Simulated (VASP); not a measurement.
# SnS2 in VASP: one cell, several levels of theory, part 2 of 3

VASP 6.6.1, plane waves, PAW.

## 3. LDA

The input, INCAR:

```
ENCUT = 520.000000
SIGMA = 0.010000
EDIFF = 1.00e-07
GGA = CA
PREC = Accurate
IBRION = -1
ISIF = 2
ISMEAR = 0
NBANDS = 20
NELM = 120
NSW = 0
LASPH = .TRUE.
LCHARG = .FALSE.
LWAVE = .FALSE.
LREAL = .FALSE.
```

The input, KPOINTS:

```
KPOINTS created by Atomic Simulation Environment
0
Gamma
12 12 4
0 0 0
```

The input, KPOINTS_OPT:

```
special points
9
Reciprocal
0.0000000000 0.0000000000 0.0000000000 1
0.5000000000 0.0000000000 0.0000000000 1
0.3333333333 0.3333333333 0.0000000000 1
0.0000000000 0.0000000000 0.5000000000 1
0.5000000000 0.0000000000 0.5000000000 1
0.3333333333 0.3333333333 0.5000000000 1
0.0833333333 0.0833333333 0.0000000000 1
0.5000000000 0.0000000000 0.3000000000 1
0.0000000000 -0.5000000000 0.2500000000 1
```

The input, POSCAR:

```
Sn S
 1.0000000000000000
     3.6607548093737390   -0.0000000000288034    0.0000000000000000
    -1.8303774046619250    3.1703066619581199    0.0000000000000000
     0.0000000000000000    0.0000000000000000    5.9617808852030487
 Sn  S
   1   2
Cartesian
  0.0000000000000000 -0.0000000000000000 -0.0000000000000000
  0.0000000000166299  2.1135377746291453  1.4641569522112923
  1.8303774046951846  1.0567688873001710  4.4976239329917567
```

Potentials: the recommended LDA PAW datasets, 26 valence electrons in the neutral cell.

Started as:

```console
> mpirun -np 1 vasp_std
```

Standard output, without the iteration lines:

```text
POSCAR found type information on POSCAR SnS
 POSCAR found :  2 types and       3 ions
 LDA part: xc-table for (Slater(with rela. corr.)+CA(PZ))
 , standard interpolation
 POSCAR, INCAR and KPOINTS ok, starting setup
 FFT: planning ... GRIDC
 FFT: planning ... GRID_SOFT
 FFT: planning ... GRID
 WAVECAR not read
 entering main loop
 Start KPOINTS_OPT (optional k-point list driver)
k-point batch [1-9\9]
```

OSZICAR:

```text
N       E                     dE             d eps       ncg     rms          rms(c)
DAV:   1     0.210504409305E+03    0.21050E+03   -0.12466E+04  2840   0.154E+03
DAV:   2     0.875068941960E+01   -0.20175E+03   -0.19380E+03  3024   0.399E+02
DAV:   3    -0.146649213099E+02   -0.23416E+02   -0.22950E+02  3296   0.117E+02
DAV:   4    -0.155558308409E+02   -0.89091E+00   -0.88926E+00  3500   0.240E+01
DAV:   5    -0.155808357404E+02   -0.25005E-01   -0.25003E-01  3940   0.403E+00    0.851E+00
DAV:   6    -0.151039427018E+02    0.47689E+00   -0.91439E-01  4248   0.103E+01    0.599E+00
DAV:   7    -0.150605659849E+02    0.43377E-01   -0.24911E-01  3424   0.307E+00    0.179E+00
DAV:   8    -0.150555992846E+02    0.49667E-02   -0.25359E-02  3892   0.149E+00    0.576E-01
DAV:   9    -0.150551940905E+02    0.40519E-03   -0.20422E-03  3288   0.341E-01    0.151E-01
DAV:  10    -0.150551897024E+02    0.43880E-05   -0.30955E-04  3532   0.114E-01    0.660E-02
DAV:  11    -0.150551914717E+02   -0.17692E-05   -0.24075E-05  3216   0.309E-02    0.149E-02
DAV:  12    -0.150551910998E+02    0.37184E-06   -0.20109E-06  3628   0.941E-03    0.920E-03
DAV:  13    -0.150551912492E+02   -0.14932E-06   -0.56262E-07  3568   0.702E-03    0.223E-03
DAV:  14    -0.150551912391E+02    0.10092E-07   -0.60564E-08  2024   0.161E-03
   1 F= -.15055191E+02 E0= -.15055191E+02  d E =-.533295E-28
       N       E                     dE             ncg
DAV:   1     0.259909587773E+04   -0.55036E+04      368
DAV:   2     0.822710634219E+03   -0.17764E+04      388
DAV:   3     0.613875211578E+03   -0.20884E+03      428
DAV:   4     0.605834247763E+03   -0.80410E+01      424
DAV:   5     0.605601422534E+03   -0.23283E+00      524
DAV:   6     0.605598350534E+03   -0.30720E-02      448
DAV:   7     0.605598221587E+03   -0.12895E-03      532
DAV:   8     0.605598220893E+03   -0.69379E-06      460
DAV:   9     0.605598220882E+03   -0.10955E-07      316
```

From OUTCAR:

```text
k-points           NKPTS =     69   k-points in BZ     NKDIM =     69   number of bands    NBANDS=     20

   NELECT =      26.0000    total number of electrons

   dimension x,y,z NGX =    28 NGY =   28 NGZ =   48
   dimension x,y,z NGXF=    56 NGYF=   56 NGZF=   96

  energy-cutoff  :      520.00
  volume of cell :       69.19
      direct lattice vectors                 reciprocal lattice vectors
     3.660754809 -0.000000000  0.000000000     0.273167708  0.157713450  0.000000000
    -1.830377405  3.170306662  0.000000000     0.000000000  0.315426899  0.000000000
     0.000000000  0.000000000  5.961780885     0.000000000  0.000000000  0.167735115

 k-points in reciprocal lattice and weights: KPOINTS created by Atomic Simulation Env
   0.00000000  0.00000000  0.00000000       0.002
   0.08333333  0.00000000  0.00000000       0.010
   0.16666667  0.00000000  0.00000000       0.010
   0.25000000 -0.00000000  0.00000000       0.010
   0.33333333  0.00000000  0.00000000       0.010
   0.41666667  0.00000000  0.00000000       0.010
   0.50000000 -0.00000000  0.00000000       0.005
   0.08333333  0.08333333  0.00000000       0.010
[... 61 more k-points ...]

 E-fermi :   4.3656

 k-point     1 :       0.0000    0.0000    0.0000
  band No.  band energies     occupation
      1     -16.5577      2.00000
      2     -16.5577      2.00000
      3     -16.5113      2.00000
      4     -16.4844      2.00000
      5     -16.4844      2.00000
      6      -9.4417      2.00000
      7      -7.3641      2.00000
      8      -1.2995      2.00000
      9       3.6432      2.00000
     10       3.6432      2.00000
     11       3.9602      2.00000
     12       3.9602      2.00000
     13       4.2792      2.00000
     14       6.0236      0.00000
     15       7.7474      0.00000
     16       9.5577      0.00000
     17       9.5577      0.00000
     18      13.0692      0.00000
     19      13.7622      0.00000
     20      13.7622      0.00000

 k-point     2 :       0.0833    0.0000    0.0000
  band No.  band energies     occupation
      1     -16.5621      2.00000
      2     -16.5536      2.00000
      3     -16.5081      2.00000
      4     -16.4872      2.00000
      5     -16.4840      2.00000
      6      -9.3632      2.00000
      7      -7.3089      2.00000
      8      -1.2809      2.00000
      9       2.9187      2.00000
     10       3.3544      2.00000
     11       3.6625      2.00000
     12       4.0997      2.00000
     13       4.2810      2.00000
     14       6.5099      0.00000
     15       8.1650      0.00000
     16       9.3416      0.00000
     17       9.7125      0.00000
     18      13.0557      0.00000
     19      13.3341      0.00000
     20      13.8574      0.00000

 k-point     3 :       0.1667    0.0000    0.0000
  band No.  band energies     occupation
      1     -16.5754      2.00000
      2     -16.5434      2.00000
      3     -16.5012      2.00000
      4     -16.4917      2.00000
      5     -16.4818      2.00000
      6      -9.1315      2.00000
      7      -7.1573      2.00000
      8      -1.2698      2.00000
      9       1.7718      2.00000
     10       2.8883      2.00000
     11       2.9062      2.00000
     12       4.1820      2.00000
     13       4.2413      2.00000
     14       7.0312      0.00000
     15       8.5609      0.00000
     16       9.6264      0.00000
     17      10.0638      0.00000
     18      12.0927      0.00000
     19      13.1622      0.00000
     20      14.0511      0.00000

 k-point     4 :       0.2500   -0.0000    0.0000
  band No.  band energies     occupation
      1     -16.5952      2.00000
      2     -16.5331      2.00000
      3     -16.5064      2.00000
      4     -16.4814      2.00000
      5     -16.4753      2.00000
      6      -8.7598      2.00000
      7      -6.9554      2.00000
      8      -1.4331      2.00000
      9       0.8477      2.00000
     10       2.1354      2.00000
     11       2.4320      2.00000
     12       4.1165      2.00000
     13       4.1603      2.00000
     14       6.7590      0.00000
     15       8.7937      0.00000
     16      10.3485      0.00000
     17      10.4527      0.00000
     18      11.4059      0.00000
     19      12.8810      0.00000
     20      14.2395      0.00000

 k-point     5 :       0.3333    0.0000    0.0000
  band No.  band energies     occupation
      1     -16.6160      2.00000
      2     -16.5274      2.00000
      3     -16.5145      2.00000
      4     -16.4672      2.00000
      5     -16.4639      2.00000
      6      -8.2816      2.00000
      7      -6.7892      2.00000
      8      -1.9151      2.00000
      9       0.3499      2.00000
     10       1.6374      2.00000
     11       2.0624      2.00000
     12       3.8584      2.00000
     13       4.0950      2.00000
     14       6.2708      0.00000
     15       8.8195      0.00000
     16      10.4232      0.00000
     17      10.5394      0.00000
     18      11.3999      0.00000
     19      13.4071      0.00000
     20      14.3487      0.00000

 k-point     6 :       0.4167    0.0000    0.0000
  band No.  band energies     occupation
      1     -16.6315      2.00000
      2     -16.5257      2.00000
      3     -16.5203      2.00000
      4     -16.4567      2.00000
      5     -16.4530      2.00000
      6      -7.7782      2.00000
      7      -6.7682      2.00000
      8      -2.4284      2.00000
      9       0.0399      2.00000
     10       1.5646      2.00000
     11       1.8246      2.00000
     12       3.5124      2.00000
     13       4.0364      2.00000
     14       5.9563      0.00000
     15       8.6777      0.00000
     16      10.2679      0.00000
     17      10.3865      0.00000
     18      11.6735      0.00000
     19      14.0542      0.00000
     20      14.7690      0.00000

 k-point     7 :       0.5000   -0.0000    0.0000
  band No.  band energies     occupation
      1     -16.6372      2.00000
      2     -16.5254      2.00000
      3     -16.5223      2.00000
      4     -16.4529      2.00000
      5     -16.4486      2.00000
      6      -7.4944      2.00000
      7      -6.8490      2.00000
      8      -2.6330      2.00000
      9      -0.0950      2.00000
     10       1.6314      2.00000
     11       1.7428      2.00000
     12       3.3261      2.00000
     13       4.0139      2.00000
     14       5.8567      0.00000
     15       8.6066      0.00000
     16      10.1658      0.00000
     17      10.3606      0.00000
     18      11.7647      0.00000
     19      14.3347      0.00000
     20      14.9878      0.00000

 k-point     8 :       0.0833    0.0833    0.0000
  band No.  band energies     occupation
      1     -16.5699      2.00000
      2     -16.5478      2.00000
      3     -16.5020      2.00000
      4     -16.4919      2.00000
      5     -16.4825      2.00000
      6      -9.2080      2.00000
      7      -7.2053      2.00000
      8      -1.2647      2.00000
      9       2.2216      2.00000
     10       2.5439      2.00000
     11       3.7130      2.00000
     12       3.8455      2.00000
     13       4.2912      2.00000
     14       6.9860      0.00000
     15       8.7317      0.00000
     16       9.1416      0.00000
     17      10.0327      0.00000
     18      12.3942      0.00000
     19      13.1124      0.00000
     20      14.0419      0.00000

 k-point     9 :       0.1667    0.0833    0.0000
  band No.  band energies     occupation
      1     -16.5847      2.00000
      2     -16.5399      2.00000
      3     -16.5005      2.00000
      4     -16.4911      2.00000
      5     -16.4761      2.00000
      6      -8.9055      2.00000
      7      -7.0270      2.00000
      8      -1.3339      2.00000
      9       1.2812      2.00000
     10       1.8794      2.00000
     11       3.1043      2.00000
     12       3.8046      2.00000
     13       4.2580      2.00000
     14       7.0675      0.00000
     15       9.0227      0.00000
     16       9.7283      0.00000
     17      10.4193      0.00000
     18      11.6960      0.00000
     19      12.5387      0.00000
     20      14.3190      0.00000

 k-point    10 :       0.2500    0.0833    0.0000
  band No.  band energies     occupation
      1     -16.6036      2.00000
      2     -16.5334      2.00000
      3     -16.5083      2.00000
      4     -16.4802      2.00000
      5     -16.4644      2.00000
      6      -8.4775      2.00000
      7      -6.8376      2.00000
      8      -1.6781      2.00000
      9       0.5991      2.00000
     10       1.4793      2.00000
     11       2.4315      2.00000
     12       3.6960      2.00000
     13       4.1245      2.00000
     14       6.6691      0.00000
     15       9.2042      0.00000
     16      10.2229      0.00000
     17      10.7660      0.00000
     18      11.2451      0.00000
     19      12.6131      0.00000
     20      14.4125      0.00000

[... the tables of k-points 11 to 69 left out ...]

  Total       -0.8197455     -0.8197455     -0.5823932     -0.0000000      0.0000000     -0.0000000
  in kB      -18.9819878    -18.9819878    -13.4858694     -0.0000000      0.0000000     -0.0000000
  external PRESSURE =     -17.1499483 kB  Pullay stress =       0.0000000 kB

 POSITION                                       TOTAL-FORCE (eV/Angst)
 -----------------------------------------------------------------------------------
      0.00000      0.00000      0.00000        -0.000000      0.000000      0.000000
      0.00000      2.11354      1.46416        -0.000000     -0.000000     -0.039278
      1.83038      1.05677      4.49762         0.000000      0.000000      0.039278
 -----------------------------------------------------------------------------------
    total drift:                               -0.000000      0.000000     -0.000000

  FREE ENERGIE OF THE ION-ELECTRON SYSTEM (eV)
  ---------------------------------------------------
  free  energy   TOTEN  =       -15.0551912391 eV

  energy  without entropy=      -15.0551912391  energy(sigma->0) =      -15.05519124
```

It took 78 s on 1 MPI rank of Intel Xeon Platinum 8488C, shared host; peak memory 0.26 GiB.

The levels at the points of KPOINTS_OPT are read from vasprun.xml.

Levels at the named points, in eV from the top of band v (v: the last filled band by count, c: the next):

```tsv
point	v−1	v	c	c+1
Γ	-0.33	-0.01	1.73	3.46
M	-0.97	-0.28	1.57	4.32
K	-1.32	-1.32	1.98	6.86
A	-0.21	-0.21	2.88	3.52
L	-0.69	-0.58	1.36	4.54
H	-0.35	-0.35	2.94	5.29
```

Gap with LDA: 1.30 eV, valence top at (0.08, 0.08, 0.00), conduction bottom at (0.50, 0.00, 0.30). Least direct gap: 1.74 eV. The pressure is -1.71 GPa, and the largest force is 0.039 eV/Å, on atom 2 (S).

[end of part 2 of 3]
